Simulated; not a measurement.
EuCl2:

```
Eu Cl
1.0
     0.00000    3.57117    3.57117
     3.57117    0.00000    3.57117
     7.14235    7.14235    0.00000
Eu Cl
2 4
Direct
  0.00000 0.00000 0.00000
  0.00000 0.00000 0.50000
  0.25000 0.25000 0.12500
  0.25000 0.25000 0.62500
  0.75000 0.75000 0.37500
  0.75000 0.75000 0.87500
```

The cell comes from a database or a generator and needn't be the stable form of this composition.

The cell isn't the ideal one: another cell of the same crystal, with 6 atoms.

Base run:

| Property | Result |
| --- | --- |
| Program | unnamed code |
| Functional | LDA |
| Potentials or basis | built-in PAW |
| Cutoff | 420 eV (not typed: the program's choice for these potentials) |
| k mesh | 5 × 5 × 5 |
| Occupations | gaussian, width 0.05 eV |
| Spin | collinear spin, antiferromagnetic start |
| Starting moments | [7.0, -7.0, 0.0, 0.0, 0.0, 0.0] μB |
| Hubbard terms | Eu f U = 3 eV |

Its results: band gap on the k mesh 2.31 eV; pressure -5.5 GPa; net moment 0.00 μB per cell; site moments Eu +6.90, -6.90; Cl -0.01, +0.01 μB.

Task: The run is repeated on the same cell with these changes: hubbard terms from Eu f U = 3 eV to Eu f U = 5 eV. What comes out?

Result: Band gap on the k mesh 3.22 eV; pressure -5.4 GPa; net moment 0.00 μB per cell; site moments Eu +6.90, -6.90; Cl -0.01, +0.01 μB.

Caveats: the magnetic or orbital state may not be the lowest; odd divisions of the mesh miss points on the zone boundary, where band edges often lie, so the gap on the mesh can be too wide; spin-orbit coupling is left out, which moves the levels of the heavy elements; the PAW data sets come from PBE, with cores solved anew for the run's functional, which leaves a small shift of forces and pressure.

A k mesh can miss the band edges.

Timing: two timed runs behind this (LDA+U single point; inputs of 6 atoms) took 30 s of wall time each, on 2 threads of Arm Neoverse V1. Launch command: `dft run input.yaml --threads 2 --pin off --max-ram 5632MiB --backend cpu --events-out ev --progress --plain --runs-dir out`. The hosts were shared, and the program was a development build.
